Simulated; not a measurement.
All numbers below come from DFT PBE, scalar-relativistic, plane waves, PAW. All cells share a 420 eV cutoff and Γ-centred k meshes spaced at most about 0.3 Å⁻¹ (2π included). No spin polarisation.

All energies are static (0 K, no zero-point motion).

Two forms of HfSiO4 were relaxed alike.

A.

```xyz
12
Lattice="6.0525 0.0000 0.0000 0.0000 4.9408 0.0000 0.0000 0.0000 4.7898" Properties=species:S:1:pos:R:3 pbc="T T T"
Hf    3.0262    4.6585    3.8422
Hf    0.0000    0.2823    1.4473
Si    3.0262    1.7475    1.1278
Si    0.0000    3.1934    3.5227
O     4.7838    4.0868    2.8592
O     4.2949    0.8541    0.4643
O     1.7576    0.8541    0.4643
O     1.2687    4.0868    2.8592
O     0.0000    1.7259    2.8626
O     3.0262    3.2149    0.4677
O     0.0000    3.4752    0.3183
O     3.0262    1.4657    2.7132
```

B.

```xyz
12
Lattice="-3.3228 3.3228 3.0069 3.3228 -3.3228 3.0069 3.3228 3.3228 -3.0069" Properties=species:S:1:pos:R:3 pbc="T T T"
Hf    0.0000    0.0000    0.0000
Hf    0.0000    3.3228    1.5035
Si    0.0000    0.0000    3.0069
Si    3.3228    0.0000    1.5035
O     3.3228    2.0987   -1.0892
O     0.0000    1.2242    1.9177
O     3.3228   -1.2242    2.5927
O     3.3228    1.2242    2.5927
O     1.2242    0.0000    4.0961
O     2.0987    3.3228    1.0892
O     2.0987    0.0000    0.4142
O     4.5470    0.0000    0.4142
```

Question: Which is lower in energy, and by how much?

Answer: B is lower, by 138 meV/atom. A has space group Pmn2_1 (No. 31), 11.9 Å³/atom and a gap of 4.59 eV on its mesh; B has the zircon type, space group I4_1/amd (No. 141), 11.1 Å³/atom and a gap of 5.33 eV. Counting O atoms around Hf and Si (those within 1.25 times the shortest such distance or 1.15 times the sum of covalent radii), A has Hf 6, Si 4 and B has Hf 8, Si 4. The denser one is the lower, and pressure would at first widen the difference. In A, Hf has 6 O at 2.02–2.21 Å and 1 Si at 2.90 Å; Si is surrounded by 4 O at 1.61–1.69 Å and 1 Hf at 2.90 Å; O on a site of symmetry 1 has 1 Si at 1.69 Å and 2 Hf at 2.09–2.21 Å; 2 more sites not described. In B, Hf has 4 O at 2.14 Å, 4 O at 2.28 Å and 2 Si at 3.01 Å; around Si lie 4 O at 1.64 Å and 2 Hf at 3.01 Å; O has 1 Si at 1.64 Å, 1 Hf at 2.14 Å and 1 Hf at 2.28 Å. Origin: A, invented; B, reached from a cell as deposited in COD, among other starts. Shaken at random and relaxed again, B came back.

Spin–orbit coupling, which can matter for Hf, is left out. Kohn–Sham gaps at this level usually fall short of measured ones. Cells without such a test can be saddle points.
